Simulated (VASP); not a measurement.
A run of VASP 6.6.1 is set up as follows.

The input INCAR:

```
PREC     = Accurate       # precision mode
ENCUT    = 520            # plane-wave cutoff, eV
EDIFF    = 1E-6           # SCF threshold, eV
ISMEAR   = 1              # smearing method
SIGMA    = 0.1            # smearing width, eV
LREAL    = F              # projectors in reciprocal space
LASPH    = T              # aspherical terms in the spheres
NELM     = 120            # most SCF steps
ALGO     = Normal         # electronic algorithm
ISIF     = 3              # what is computed and relaxed
LWAVE    = F              # write WAVECAR
LCHARG   = F              # write CHGCAR
GGA      = PE             # functional
IBRION   = 2              # ionic algorithm
NSW      = 90             # ionic steps
EDIFFG   = -0.01          # ionic threshold
LATTICE_CONSTRAINTS= .FALSE. .FALSE. .TRUE.
KPAR     = 4
```

The input KPOINTS:

```
Automatic mesh
0
Gamma
  19 19 2
```

POSCAR

```
Pd
1.0
    2.7849541900      0.0000000000      0.0000000000
   -1.3924771500      2.4118411400      0.0000000000
    0.0000000000      0.0000000000     38.6563961600
Pd
17
Direct
    0.0000000000      0.0000000000      0.0000000000
    0.3333330000      0.6666670000      0.0588235300
    0.6666670000      0.3333330000      0.1176470500
    0.0000000000      0.0000000000      0.1764705800
    0.3333330000      0.6666670000      0.2352941100
    0.6666670000      0.3333330000      0.2941176300
    0.0000000000      0.0000000000      0.3529411600
    0.3333330000      0.6666670000      0.4117646800
    0.6666670000      0.3333330000      0.4705882100
    0.0000000000      0.0000000000      0.5294117400
    0.3333330000      0.6666670000      0.5882352600
    0.6666670000      0.3333330000      0.6470587900
    0.0000000000      0.0000000000      0.7058823400
    0.3333330000      0.6666670000      0.7647058700
    0.6666670000      0.3333330000      0.8235293900
    0.0000000000      0.0000000000      0.8823529200
    0.3333330000      0.6666670000      0.9411764500
```

Potentials or basis: VASP PAW PBE potentials, release 64 (Pd).

Run with:

```console
$ cat potpaw_PBE.64/Pd/POTCAR > POTCAR
$ mpirun -np 4 vasp_std > vasp.out
```

Predict the space group after relaxing (to 0.05 Å).

P-3m1 (No. 164).

Predict the relaxed cell.

a = 2.785 Å, b = 2.785 Å, c = 38.744 Å, α = 90.00°, β = 90.00°, γ = 120.00°.

Final structure:
```xyz
17
Lattice="2.7850 0.0000 0.0000 -1.3925 2.4118 0.0000 0.0000 0.0000 38.7444" Properties=species:S:1:pos:R:3 pbc="T T T"
Pd    2.7850    0.0000    0.0109
Pd    0.0000    1.6079    2.2982
Pd    1.3925    0.8039    4.5700
Pd    0.0000    0.0000    6.8432
Pd    0.0000    1.6079    9.1190
Pd    1.3925    0.8039   11.3955
Pd    0.0000    0.0000   13.6739
Pd    0.0000    1.6079   15.9532
Pd    1.3925    0.8039   18.2326
Pd    0.0000    0.0000   20.5121
Pd    0.0000    1.6079   22.7914
Pd    1.3925    0.8039   25.0698
Pd   -1.3925    2.4118   27.3463
Pd    0.0000    1.6079   29.6221
Pd    1.3925    0.8039   31.8953
Pd    1.3925    2.4118   34.1671
Pd    0.0000    1.6079   36.4543
```

Run time: the PBE cell relaxation behind this (17 atoms in its input) took 2.6 h on 4 MPI ranks of AMD EPYC 9R14 (Zen 4). The host was shared, so the time is rough.
